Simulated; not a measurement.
# TaN/MgO/TiC: conductance against the thickness of the layer, part 4 of 7

Aim: the conductance of TaN/MgO/TiC junctions as the barrier thickens. The lower electrode is TaN rock salt(111), the upper one TiC rock salt(111); the barrier is MgO rock salt(111) (O and O faces). In the first transport cell, after relaxation, the nearest pair of electrode and barrier is Ta–O at 1.94 Å, along the normal, at the lower face and C–O at 1.33 Å, along the normal, at the upper one. All share a net of side 3.125 Å, which strains the lower electrode by +0.0 %, the upper one by +2.1 % and the barrier by +4.0 %, against typed lattice constants near PBE's. The first steps treat the bulk electrodes alone.

PBE DFT, plane waves, PAW files (the session's first sound run).

So far, transmission at the Fermi level (a spin, zone mean): step 5 (the open system: T(E)) 4.9e-5. Also channels of the lower lead: step 5 1.88.

### 6. Conductance, atomic planes in the barrier 5, gap between the electrodes 7.83 Å

Level of this step: PBE DFT, plane waves, PAW files; ballistic transmission by layer matching between semi-infinite leads.

System of this step: TaN/MgO/TiC. The cell holds 35 atoms: 8 Ta, 7 N, 3 O, 2 Mg, 8 C and 7 Ti. Cell: a = 3.125 Å, b = 3.125 Å, c = 57.308 Å, α = 90.0°, β = 90.0°, γ = 120.0°. Regions: left electrode, 15 atoms (8 Ta and 7 N); barrier, 5 atoms (3 O and 2 Mg); right electrode, 15 atoms (8 C and 7 Ti). Vacuum lies along c.

The conductance needs T(E) within ten thermal energies of the Fermi level, on steps under 1.5 kT, and a finer mesh (30×30), since the current can rest on few wavevectors.

The input, input.yaml:

```yaml
crystal:
  lattice:
    - [3.125, 0.0, 0.0]
    - [-1.5625, 2.7063293868, 0.0]
    - [0.0, 0.0, 57.3075055053]
  atoms:
    - { symbol: Ta, position: [0.33333333, 0.66666667, 0.1221480492] }
    - { symbol: "N", position: [0.66666667, 0.33333333, 0.1443625136] }
    - { symbol: Ta, position: [0.0, 0.0, 0.166576978] }
    - { symbol: "N", position: [0.33333333, 0.66666667, 0.1887914424] }
    - { symbol: Ta, position: [0.66666667, 0.33333333, 0.2110059068] }
    - { symbol: "N", position: [0.0, 0.0, 0.2332203713] }
    - { symbol: Ta, position: [0.33333333, 0.66666667, 0.2554348357] }
    - { symbol: "N", position: [0.66666667, 0.33333333, 0.2776493001] }
    - { symbol: Ta, position: [0.0, 0.0, 0.2998637645] }
    - { symbol: "N", position: [0.33333333, 0.66666667, 0.3220782289] }
    - { symbol: Ta, position: [0.66666667, 0.33333333, 0.3442926933] }
    - { symbol: "N", position: [0.0, 0.0, 0.3665071578] }
    - { symbol: Ta, position: [0.33333333, 0.66666667, 0.3887216222] }
    - { symbol: "N", position: [0.66666667, 0.33333333, 0.4109360866] }
    - { symbol: Ta, position: [0.0, 0.0, 0.435253074] }
    - { symbol: O, position: [0.0, 0.0, 0.4690646873] }
    - { symbol: Mg, position: [0.33333333, 0.66666667, 0.4866104969] }
    - { symbol: O, position: [0.66666667, 0.33333333, 0.5090917999] }
    - { symbol: Mg, position: [0.0, 0.0, 0.5292396034] }
    - { symbol: O, position: [0.33333333, 0.66666667, 0.5488135269] }
    - { symbol: C, position: [0.33333333, 0.66666667, 0.5719388739] }
    - { symbol: Ti, position: [0.66666667, 0.33333333, 0.5973861711] }
    - { symbol: C, position: [0.0, 0.0, 0.6189604618] }
    - { symbol: Ti, position: [0.33333333, 0.66666667, 0.6405347526] }
    - { symbol: C, position: [0.66666667, 0.33333333, 0.6621090433] }
    - { symbol: Ti, position: [0.0, 0.0, 0.6836833341] }
    - { symbol: C, position: [0.33333333, 0.66666667, 0.7052576248] }
    - { symbol: Ti, position: [0.66666667, 0.33333333, 0.7268319156] }
    - { symbol: C, position: [0.0, 0.0, 0.7484062063] }
    - { symbol: Ti, position: [0.33333333, 0.66666667, 0.7699804971] }
    - { symbol: C, position: [0.66666667, 0.33333333, 0.7915547878] }
    - { symbol: Ti, position: [0.0, 0.0, 0.8131290786] }
    - { symbol: C, position: [0.33333333, 0.66666667, 0.8347033693] }
    - { symbol: Ti, position: [0.66666667, 0.33333333, 0.8562776601] }
    - { symbol: C, position: [0.0, 0.0, 0.8778519508] }
kpoints:
  mp_grid: { grid: [12, 12, 1] }
scf:
  occupations: { method: fermi_dirac, width: 0.1 }
  max_iter: 150
hamiltonian:
  xc: pbe
output:
  transmission:
    kmesh: [30, 30]
    e_range: [-0.26, 0.27]
    de: 0.0375
    leads: [[6, 8], [27, 29]]
```

On the command line:

```bash
$ dft run input.yaml --threads 4 --pin off --max-ram 12288MiB --backend cpu --events-out ev --progress --plain --runs-dir out
```

Numbers of over 12 decimals in the logs are rounded to 6 here.

The program printed:

```text
[...]
Crystal: 35 atoms, lattice volume = 484.666 Å³
Basis set: ecut = 420 eV, 9383 PW (Γ)
Bands: 182, of which v1, the nominal top of the filled ones, is band 147 counted from 1 (146 counted from 0)
Symmetry: 6 space group operations
[...]
k-points: 19 of 144 (time reversal used)
[...]
SCF iter   1: F=—  HF=-107224.026846 eV  |F-HF|=—  |Δ(HF+E_count)|=         —  Δρ=2.36e-2  dr2=3.70e2  ethr=1.77e-3  ⟨swp⟩=7.3  Hψ=15541  notcnv=0
[...]
SCF iter  12: F=-107222.872637 eV  HF=-107222.872637 eV  |F-HF|=3.07e-8  |Δ(HF+E_count)|=   1.15e-8  Δρ=2.03e-6  dr2=4.20e-8  ethr=3.41e-11  ⟨swp⟩=11.7  Hψ=9913  notcnv=0
SCF 1 converged in 12 iterations: F = -107222.872637 eV  dr2 = 4.20e-8
[...]
transmission: 395 of 3913 steps passed
transmission: 786 of 3913 steps passed
[...]
transmission: 3913 of 3913 steps passed
SCF converged after 12 iterations
Free energy (F): -107222.872637 eV
[...]
Internal energy: -107222.433810 eV  (E = F + TS)
E sigma→0 (E₀):  -107222.653223 eV
Entropy (-TS):   -0.438827 eV (-12.538 meV/atom)
Fermi energy:    11.524755 eV
[...]
--- Band table (eV; the first three rows and the last of 19) ---
  k-point 0: bands = [... 143 lower, 11.1980, 11.1980, 11.2604, 11.4130, 11.4130, 11.5882, 11.6819, 11.6819, ... 31 higher]
  k-point 1: bands = [... 143 lower, 10.9921, 11.2776, 11.2894, 11.3248, 11.3624, 11.4882, 11.6061, 11.8204, ... 31 higher]
  k-point 2: bands = [... 143 lower, 10.9343, 11.0223, 11.2477, 11.3208, 11.3244, 11.5148, 11.6441, 11.7099, ... 31 higher]
  k-point 18: bands = [... 143 lower, 11.0975, 11.1818, 11.2534, 11.3040, 11.3216, 11.7007, 11.9958, 12.0501, ... 31 higher]
--- Transmission ---
  basis      : 73 plane waves across, 43 finite elements along
  points     : 91, standing for a mesh of 30 x 30
  filling    : by the input's occupations and mesh, since the crystals that have channels conduct as metals do. If one of these is a semiconductor, that mesh has misplaced its level
[...]
crystal 0  : Ta1N1, at the sites [6, 8], period 2.5461 Å, over 17.82 Å; its Hamiltonian steps by up to 21.1 meV
[...]
filled         : 16.2 meV under the level at which it is neutral
    channels       : 1.846667e0 a spin
    conductance    : 1.6784e15 S/m² at 300 K; may be off by some 0.0 % by where its bands' edges are placed, 3.3 % from the k-mesh, 0.0 % from the distance to neutral
    slowest decay  : 0.0250 /Å at (0.3333, 0.3333)
[...]
filled         : 16.1 meV over the level at which it is neutral
    channels       : 4.233333e-1 a spin
[...]
slowest decay  : 0.0177 /Å at (0.1333, 0.0000)
  junction   : crystal 0 to crystal 1, 17.06 to 41.56 Å
    transmission   : 6.854516e-4 a spin
    conductance    : 6.6863e11 S/m² at 300 K (1.1325e12 on every other point, 6.4291e11 on every other energy)
    error estimate : 3.8 % from the energy spacing and 0.0 % from band edges of the leads and from resonances (wavevectors taken as independent; lower de), 49.5 % from the k-mesh, 50.8 % from the steps of its leads' Hamiltonians or their offsets (lay more layers), 6.5 % from the distance to neutral
    resistance     : 1.4940e0 Ω µm² beyond half of each lead's own
```

It took 3.1 min on 4 threads of Arm Neoverse V2, shared host; peak memory 2.8 GiB; 11 min of CPU time.

This step gave:

```
free energy                                         : -107222.8726 eV
Fermi energy                                        : 11.52 eV
transmission at the Fermi level (a spin, zone mean) : 6.85e-4
channels of the lower lead                          : 1.847
channels of the upper lead                          : 0.4233
potential step in the lower lead                    : 21.1 meV
ballistic conductance of the lower lead             : 1.68e15 S/m²
ballistic conductance of the upper lead             : 3.75e14 S/m²
junction conductance                                : 6.69e11 S/m²
error estimates by source, in the log's order       : 3.8, 0, 49.5, 50.8, 6.5 %
resistance-area product beyond the leads            : 1.494 Ω um²
```

One spin. Table of transmission, zone mean by energy, zero at the Fermi level:

```
energy (eV)  transmission, zone mean
     -0.260                   3.0e-4
     -0.223                   4.2e-4
     -0.185                   5.8e-4
     -0.147                  0.00151
     -0.110                  0.00269
     -0.072                   7.3e-4
     -0.035                   7.6e-4
      0.003                   6.9e-4
      0.040                   6.2e-4
      0.077                   6.1e-4
      0.115                   6.6e-4
      0.152                   8.1e-4
      0.190                  0.00112
      0.228                   7.9e-4
      0.265                   7.0e-4
```

One spin. Table of open channels, zone mean by energy, zero at the Fermi level:

```
energy (eV)  lower lead  upper lead
     -0.260        1.82       0.347
     -0.223        1.84        0.33
     -0.185        1.87       0.303
     -0.147        1.83        0.31
     -0.110        1.88       0.343
     -0.072        1.81        0.35
     -0.035        1.83       0.397
      0.003        1.85       0.423
      0.040        1.86        0.43
      0.077        1.81         0.4
      0.115        1.82       0.447
      0.152        1.85       0.487
      0.190        1.86       0.513
      0.228        1.86       0.513
      0.265        1.87       0.527
```

Transmission over k1 and k2. At 0.0025 eV from the Fermi level.

Values in units of 1e-3, 12 rows by 16 columns, each cell a mean:
```
0.1 0.2 1.6 0.5 0.0 0.0 0.2 2.0 0.1 0.1 0.0 0.0 0.0 0.0 0.0 0.0
0.0 2.9 7.0 2.4 0.5 0.0 0.3 4.7 4.3 3.6 0.0 0.0 0.0 0.0 0.0 0.0
0.0 0.0 0.8 1.6 1.8 0.1 0.1 1.6 0.7 1.7 0.0 0.0 0.0 0.0 0.0 0.0
0.0 0.0 0.0 0.6 0.4 0.2 0.0 0.1 0.5 0.6 0.0 0.0 0.0 0.0 0.0 0.0
0.0 1.3 0.7 0.8 0.0 0.0 0.2 0.4 0.2 0.0 0.0 0.3 0.8 1.5 0.2 0.0
0.1 1.7 4.6 1.8 0.6 0.1 0.3 1.3 1.5 0.5 0.1 0.8 1.5 5.2 1.2 0.0
0.0 0.1 4.1 2.7 2.1 0.1 0.0 0.5 1.1 0.8 0.1 0.1 0.9 2.6 5.0 0.6
0.0 0.0 0.0 0.0 0.0 0.0 0.0 0.0 0.1 0.1 0.0 0.0 0.0 0.0 0.0 0.0
0.0 0.0 0.0 0.0 0.0 0.0 0.2 2.0 0.6 0.0 0.0 0.5 1.0 1.3 0.0 0.0
0.0 0.0 0.0 0.0 0.0 0.0 0.4 5.4 1.7 2.2 0.0 0.6 2.1 2.4 4.5 0.0
0.0 0.0 0.0 0.0 0.0 0.0 0.1 1.0 3.2 3.4 0.0 0.0 0.0 5.4 1.7 0.6
0.0 0.0 0.0 0.0 0.0 0.0 0.0 0.1 0.0 0.3 0.0 0.0 0.0 0.1 0.3 0.0
```
Columns: k1 (b1) from -0.5 to 0.467; rows upwards: k2 (b2) from -0.5 to 0.467.

G = 6.7e11 S/m² (1/G = 1.50 Ω µm²). The largest error estimate is 51 %, from the leads' potential steps. In the worse lead the potential repeats within 28 meV, which the program flags as too much for a lead, so G carries that doubt. By hand, Landauer's formula with T at one energy: G = (e²/h) ΣT / A = 3.874e-5 S × 0.00137 / 8.457 Å² = 6.3e11 S/m², with T summed over both spins. The printed value averages T over the Fermi window and is 1.1 times this.

### 7. Conductance on a fine mesh, 37 atoms

System of this step: TaN/MgO/TiC. The cell holds 37 atoms: 8 Ta, 7 N, 4 O, 3 Mg, 8 C and 7 Ti. Its edges and angles: a = 3.125 Å, b = 3.125 Å, c = 59.736 Å, α = 90.0°, β = 90.0°, γ = 120.0°. Regions: left electrode, 15 atoms (8 Ta and 7 N); barrier, 7 atoms (4 O and 3 Mg); right electrode, 15 atoms (8 C and 7 Ti). Vacuum lies along c.

Barrier layers are added or taken out in the middle, and the relaxed faces stay.

The input, input.yaml:

```yaml
crystal:
  lattice:
    - [3.125, 0.0, 0.0]
    - [-1.5625, 2.7063293868, 0.0]
    - [0.0, 0.0, 59.7359195527]
  atoms:
    - { symbol: Ta, position: [0.33333333, 0.66666667, 0.1171824265] }
    - { symbol: "N", position: [0.66666667, 0.33333333, 0.1384938175] }
    - { symbol: Ta, position: [0.0, 0.0, 0.1598052086] }
    - { symbol: "N", position: [0.33333333, 0.66666667, 0.1811165996] }
    - { symbol: Ta, position: [0.66666667, 0.33333333, 0.2024279907] }
    - { symbol: "N", position: [0.0, 0.0, 0.2237393818] }
    - { symbol: Ta, position: [0.33333333, 0.66666667, 0.2450507728] }
    - { symbol: "N", position: [0.66666667, 0.33333333, 0.2663621639] }
    - { symbol: Ta, position: [0.0, 0.0, 0.2876735549] }
    - { symbol: "N", position: [0.33333333, 0.66666667, 0.308984946] }
    - { symbol: Ta, position: [0.66666667, 0.33333333, 0.3302963371] }
    - { symbol: "N", position: [0.0, 0.0, 0.3516077281] }
    - { symbol: Ta, position: [0.33333333, 0.66666667, 0.3729191192] }
    - { symbol: "N", position: [0.66666667, 0.33333333, 0.3942305102] }
    - { symbol: Ta, position: [0.0, 0.0, 0.4175589515] }
    - { symbol: O, position: [0.0, 0.0, 0.4499960384] }
    - { symbol: Mg, position: [0.33333333, 0.66666667, 0.4668285671] }
    - { symbol: O, position: [0.66666667, 0.33333333, 0.4883959491] }
    - { symbol: Mg, position: [0.0, 0.0, 0.5075149496] }
    - { symbol: O, position: [0.33333333, 0.66666667, 0.529048442] }
    - { symbol: Mg, position: [0.66666667, 0.33333333, 0.5483771871] }
    - { symbol: O, position: [0.0, 0.0, 0.5671553818] }
    - { symbol: C, position: [0.0, 0.0, 0.5893406258] }
    - { symbol: Ti, position: [0.33333333, 0.66666667, 0.6137534269] }
    - { symbol: C, position: [0.66666667, 0.33333333, 0.6344506689] }
    - { symbol: Ti, position: [0.0, 0.0, 0.655147911] }
    - { symbol: C, position: [0.33333333, 0.66666667, 0.675845153] }
    - { symbol: Ti, position: [0.66666667, 0.33333333, 0.6965423951] }
    - { symbol: C, position: [0.0, 0.0, 0.7172396371] }
    - { symbol: Ti, position: [0.33333333, 0.66666667, 0.7379368792] }
    - { symbol: C, position: [0.66666667, 0.33333333, 0.7586341212] }
    - { symbol: Ti, position: [0.0, 0.0, 0.7793313633] }
    - { symbol: C, position: [0.33333333, 0.66666667, 0.8000286053] }
    - { symbol: Ti, position: [0.66666667, 0.33333333, 0.8207258474] }
    - { symbol: C, position: [0.0, 0.0, 0.8414230894] }
    - { symbol: Ti, position: [0.33333333, 0.66666667, 0.8621203315] }
    - { symbol: C, position: [0.66666667, 0.33333333, 0.8828175735] }
kpoints:
  mp_grid: { grid: [12, 12, 1] }
scf:
  occupations: { method: fermi_dirac, width: 0.1 }
  max_iter: 150
hamiltonian:
  xc: pbe
output:
  transmission:
    kmesh: [30, 30]
    e_range: [-0.26, 0.27]
    de: 0.0375
    leads: [[6, 8], [29, 31]]
```

The program printed:

```text
[...]
Crystal: 37 atoms, lattice volume = 505.203 Å³
Basis set: ecut = 420 eV, 9799 PW (Γ)
Bands: 192, of which v1, the nominal top of the filled ones, is band 155 counted from 1 (154 counted from 0)
Symmetry: 6 space group operations
[...]
k-points: 19 of 144 (time reversal used)
[...]
SCF iter   1: F=—  HF=-109718.024537 eV  |F-HF|=—  |Δ(HF+E_count)|=         —  Δρ=2.27e-2  dr2=3.25e2  ethr=1.77e-3  ⟨swp⟩=7.0  Hψ=16309  notcnv=0
[...]
SCF iter  12: F=-109716.936571 eV  HF=-109716.936571 eV  |F-HF|=5.39e-8  |Δ(HF+E_count)|=   7.28e-9  Δρ=2.56e-6  dr2=6.92e-8  ethr=3.24e-11  ⟨swp⟩=12.7  Hψ=11079  notcnv=0
SCF 1 converged in 12 iterations: F = -109716.936571 eV  dr2 = 6.92e-8
[...]
transmission: 413 of 4095 steps passed
transmission: 826 of 4095 steps passed
[...]
transmission: 4095 of 4095 steps passed
SCF converged after 12 iterations
Free energy (F): -109716.936571 eV
[...]
Internal energy: -109716.497947 eV  (E = F + TS)
E sigma→0 (E₀):  -109716.717259 eV
Entropy (-TS):   -0.438624 eV (-11.855 meV/atom)
Fermi energy:    11.461994 eV
[...]
--- Band table (eV; the first three rows and the last of 19) ---
  k-point 0: bands = [... 151 lower, 11.1352, 11.1352, 11.1974, 11.3503, 11.3503, 11.5255, 11.6191, 11.6191, ... 33 higher]
  k-point 1: bands = [... 151 lower, 10.9294, 11.2149, 11.2268, 11.2622, 11.2997, 11.4255, 11.5433, 11.7578, ... 33 higher]
  k-point 2: bands = [... 151 lower, 10.8717, 10.9597, 11.1850, 11.2582, 11.2615, 11.4524, 11.5813, 11.6471, ... 33 higher]
  k-point 18: bands = [... 151 lower, 11.0431, 11.1085, 11.1909, 11.2413, 11.2589, 11.6382, 11.9334, 11.9875, ... 33 higher]
--- Transmission ---
  basis      : 73 plane waves across, 45 finite elements along
  points     : 91, standing for a mesh of 30 x 30
[...]
filled         : 16.9 meV under the level at which it is neutral
    channels       : 1.846667e0 a spin
[...]
slowest decay  : 0.0249 /Å at (0.3333, 0.3333)
[...]
filled         : 16.1 meV over the level at which it is neutral
    channels       : 4.233333e-1 a spin
[...]
slowest decay  : 0.0177 /Å at (0.1333, 0.0000)
  junction   : crystal 0 to crystal 1, 17.31 to 43.99 Å
    transmission   : 4.649600e-5 a spin
[...]
resistance     : 2.1905e1 Ω µm² beyond half of each lead's own
```

Run time: 3.4 min. Hardware: 4 threads; peak memory 3 GiB; 12 min of CPU time.

Numbers from this step:

- free energy: -109716.9366 eV
- Fermi energy: 11.46 eV
- transmission at the Fermi level (a spin, zone mean): 4.65e-5
- potential step in the lower lead: 16.7 meV
- junction conductance: 4.56e10 S/m²
- error estimates by source, in the log's order: 4.6, 0.1, 39.9, 41.8, 5.3 %
- resistance-area product beyond the leads: 21.91 Ω um²

One spin. The transmission, zone mean by energy, zero at the Fermi level:

```csv
energy (eV),"transmission, zone mean"
-0.260,2.7e-5
-0.223,3.4e-5
-0.185,4.1e-5
-0.147,9.1e-5
-0.110,1.8e-4
-0.072,4.5e-5
-0.035,5.2e-5
0.003,4.6e-5
0.040,4.3e-5
0.077,4.6e-5
0.115,4.7e-5
0.152,5.6e-5
0.190,7.8e-5
0.228,6.8e-5
0.265,6.5e-5
```

One spin. Open channels, zone mean against energy, zero at the Fermi level:

| energy (eV) | lower lead | upper lead |
| --- | --- | --- |
| -0.260 | 1.82 | 0.347 |
| -0.223 | 1.84 | 0.33 |
| -0.185 | 1.87 | 0.303 |
| -0.147 | 1.83 | 0.31 |
| -0.110 | 1.88 | 0.343 |
| -0.072 | 1.81 | 0.35 |
| -0.035 | 1.83 | 0.397 |
| 0.003 | 1.85 | 0.423 |
| 0.040 | 1.86 | 0.43 |
| 0.077 | 1.82 | 0.4 |
| 0.115 | 1.80 | 0.447 |
| 0.152 | 1.84 | 0.487 |
| 0.190 | 1.86 | 0.513 |
| 0.228 | 1.86 | 0.513 |
| 0.265 | 1.87 | 0.527 |

Transmission over k1 and k2. At 0.0025 eV from the Fermi level; zeros and values more than six decades under the largest are shown at that floor.

log10 of the mean of each cell; the least values stand at a floor. Values, 12 rows by 16 columns:
```
-6.2 -5.6 -4.3 -4.7 -9.2 -9.2 -5.0 -4.2 -5.9 -6.2 -9.2 -9.2 -9.2 -9.2 -9.2 -7.9
-6.4 -4.0 -3.6 -3.9 -4.3 -9.2 -4.7 -3.7 -3.9 -3.9 -9.2 -9.2 -9.2 -9.2 -9.2 -9.2
-9.2 -9.2 -4.2 -3.8 -3.7 -5.1 -4.8 -3.7 -4.2 -3.8 -9.2 -9.2 -9.2 -9.2 -9.2 -9.2
-9.2 -9.2 -9.2 -4.1 -4.3 -4.5 -9.2 -4.8 -4.2 -4.1 -9.2 -9.2 -9.2 -9.2 -9.2 -9.2
-6.4 -4.3 -4.3 -4.1 -9.2 -6.4 -4.5 -4.0 -4.3 -5.6 -9.2 -4.5 -4.1 -4.2 -5.3 -7.4
-6.2 -4.2 -3.8 -3.8 -4.2 -4.7 -4.2 -3.4 -3.4 -4.0 -5.0 -4.0 -3.8 -3.7 -4.6 -6.5
-6.8 -5.8 -3.8 -3.9 -3.6 -4.7 -5.4 -4.0 -3.5 -3.7 -4.8 -4.8 -4.0 -3.7 -3.7 -4.9
-9.2 -9.2 -9.2 -9.2 -9.2 -9.2 -9.2 -5.5 -4.6 -4.7 -5.2 -5.3 -9.2 -9.2 -9.2 -9.2
-9.2 -9.2 -9.2 -9.2 -9.2 -9.2 -4.6 -3.6 -4.1 -5.3 -5.8 -4.2 -3.9 -3.9 -9.2 -9.2
-9.2 -9.2 -9.2 -9.2 -9.2 -9.2 -4.7 -3.6 -4.1 -3.6 -9.2 -4.1 -3.7 -3.9 -3.7 -9.2
-7.4 -9.2 -9.2 -9.2 -9.2 -9.2 -5.8 -4.6 -4.0 -3.9 -9.2 -9.2 -5.7 -3.7 -4.5 -4.9
-6.9 -7.1 -9.2 -9.2 -9.2 -9.2 -7.8 -6.5 -6.2 -5.2 -9.2 -9.2 -9.2 -5.8 -5.2 -6.4
```
Columns: k1 (b1) from -0.5 to 0.467; rows upwards: k2 (b2) from -0.5 to 0.467.

G = 4.6e10 S/m² (1/G = 21.9 Ω µm²), 0.068 times the step before of this kind. The largest error estimate is 42 %, from the leads' potential steps. In the worse lead the potential repeats within 28 meV, which the program flags as too much for a lead, so G carries that doubt.

(Part 4 of 7 ends here.)

[Logs are printed without paths, hosts, clocks, repeated set-up lines and the standing remarks that a program may print on its own settings, such as how far it seeks lower states.]

[Hosts, paths, dates, database ids (printed as entryN), source tags and the programs' standing remarks are cut or masked in the printed files.]
